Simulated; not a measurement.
Structure: SrZrO3 built on the cubic perovskite prototype, at its r2SCAN minimum. It is cubic, Pm-3m (No. 221); a = 4.148 Å in the conventional setting, 14.27 Å³ an atom. Sr has 12 O at 2.93 Å; Zr has 6 O at 2.07 Å; O has 2 Zr at 2.07 Å and 4 Sr at 2.93 Å.

5 runs of the program on this cell differ in the functional (and in the settings that go with it). Levels are in eV from each run's valence top; v1 is the last filled band, c1 the first empty one.

Run A, mean stress 0.0 GPa (compression positive):
```tsv
point	v5	v3	v1	c1	c2	c3
Γ	-1.03	-0.31	-0.31	3.90	3.90	3.90
X	-1.87	-1.64	-0.46	4.33	6.43	6.43
M	-2.38	-1.43	-0.07	6.43	6.43	7.19
```

Run B, mean stress -1.3 GPa (compression positive):
```tsv
point	v5	v3	v1	c1	c2	c3
Γ	-1.08	-0.40	-0.40	5.62	5.62	5.62
X	-2.04	-1.73	-0.57	6.08	8.37	8.37
M	-2.54	-1.54	-0.07	8.37	8.37	9.08
```

Run C, mean stress -1.3 GPa (compression positive):
```tsv
point	v5	v3	v1	c1	c2	c3
Γ	-1.09	-0.40	-0.40	4.86	4.86	4.86
X	-2.02	-1.71	-0.57	5.32	7.59	7.59
M	-2.52	-1.53	-0.07	7.58	7.58	8.31
```

Run D, mean stress -2.7 GPa (compression positive):
```tsv
point	v5	v3	v1	c1	c2	c3
Γ	-1.11	-0.41	-0.41	6.02	6.02	6.02
X	-2.04	-1.74	-0.58	6.49	8.77	8.77
M	-2.53	-1.55	-0.07	8.77	8.77	9.55
```

Run E, mean stress -0.8 GPa (compression positive):
```tsv
point	v5	v3	v1	c1	c2	c3
Γ	-1.07	-0.38	-0.38	5.33	5.33	5.33
X	-2.01	-1.72	-0.55	5.79	8.06	8.06
M	-2.52	-1.52	-0.07	8.05	8.05	8.77
```

Problem. Match the runs to r2SCAN, HSE06, DDH-PBE0, PBE0, r2SCAN0.

Solution. A is r2SCAN, B is PBE0, C is HSE06, D is r2SCAN0, E is DDH-PBE0. In order of the gap: r2SCAN 3.90, HSE06 4.86, DDH-PBE0 5.33, PBE0 5.62, r2SCAN0 6.02 eV. The stress vanishes for r2SCAN, which relaxed the cell.

No spin polarisation and no zero-point or thermal motion.

The program warns that its thresholds are loose for a hybrid's stress.

The meshes of the hybrids are coarse, so their gaps aren't converged to the digits shown.

Cost: 9 timed runs behind this (inputs of 5 atoms) needed 2.4 to 69 s of wall time each (median 22 s), on 2 threads of AMD EPYC 7R13 (Zen 3), plus one NVIDIA H100 GPU for 4 of the runs. Of these: PBE band structure, 2.4 s on 2 threads; r2SCAN single point, 3.5 s on 2 threads; r2SCAN relaxation, 8.7 s on 2 threads; r2SCAN0 single point, 45 s on one NVIDIA H100 GPU, with 2 threads; PBE0 single point, 47 s on one NVIDIA H100 GPU, with 2 threads; HSE06 single point, 52 s on one NVIDIA H100 GPU, with 2 threads. This isn't a like-for-like benchmark. The hosts were shared, so the times are rough. The program was a development build.
